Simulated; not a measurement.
An ordered 8-atom cell of B₄Sb₃N on the zincblende lattice (P-4m2), relaxed with r2SCAN. Around N lie 4 B at 1.93 Å; around B lie 2 N at 1.93 Å and 2 Sb at 2.20 Å; around Sb lie 4 B at 2.20–2.21 Å; around B lie 4 Sb at 2.21 Å; around Sb lie 4 B at 2.21 Å.

Space group P-4m2 (No. 115). a = 3.493 Å, b = 3.493 Å, c = 9.760 Å, α = 90.00°, β = 90.00°, γ = 90.00°

| atom | site | symmetry | x | y | z |
| --- | --- | --- | --- | --- | --- |
| N | 1a | -4m2 | 0.0000 | 0.0000 | 0.0000 |
| B | 2g | 2mm. | 0.0000 | 0.5000 | 0.9149 |
| Sb | 2f | 2mm. | 0.5000 | 0.5000 | 0.7771 |
| B | 2g | 2mm. | 0.5000 | 0.0000 | 0.6389 |
| Sb | 1d | -4m2 | 0.0000 | 0.0000 | 0.5000 |

The questions ask for values computed with a plane-wave code on this geometry. The cell comes from a prototype generator: it can be a known phase or a hypothetical one. No magnetic order is allowed.

Given (8×8×4 mesh): With r2SCAN the bands overlap by 0.11 eV (counted from 1, band 31 peaks at Γ and band 32 bottoms out at X): no gap.

(1) Estimate the gap with PBE on 8×8×4.

(2) What does PBE+SOC give for the gap (8×8×4 mesh)?

(3) What does HSE06 give for the gap (4×4×2 mesh)?

(4) Roughly how does the cost of the PBE+SOC run (8×8×4) compare with r2SCAN's (8×8×4)?

Answers

(1) PBE gives no gap: the lowest nominally empty band dips 0.21 eV below the top of the last filled one (its bottom at X, the top at Γ), so the cell is a metal or semimetal at this level.

(2) PBE+SOC gives no gap: the lowest nominally empty band dips 0.11 eV below the top of the last filled one (its bottom at X, the top at Γ–X (0.25 of the way from Γ)), so the cell is a metal or semimetal at this level. Spin-orbit coupling itself accounts for +0.10 eV.

(3) With HSE06 the gap is 0.17 eV and direct, at Γ.

(4) About 2.7 times as much (5 core-minutes against 120 core-seconds, on 4 threads of AMD EPYC (Zen 3), with other jobs on the host).

Only the levels marked +SOC include spin-orbit coupling.

The meshes of the hybrids are coarse, so their gaps aren't converged to the digits shown.
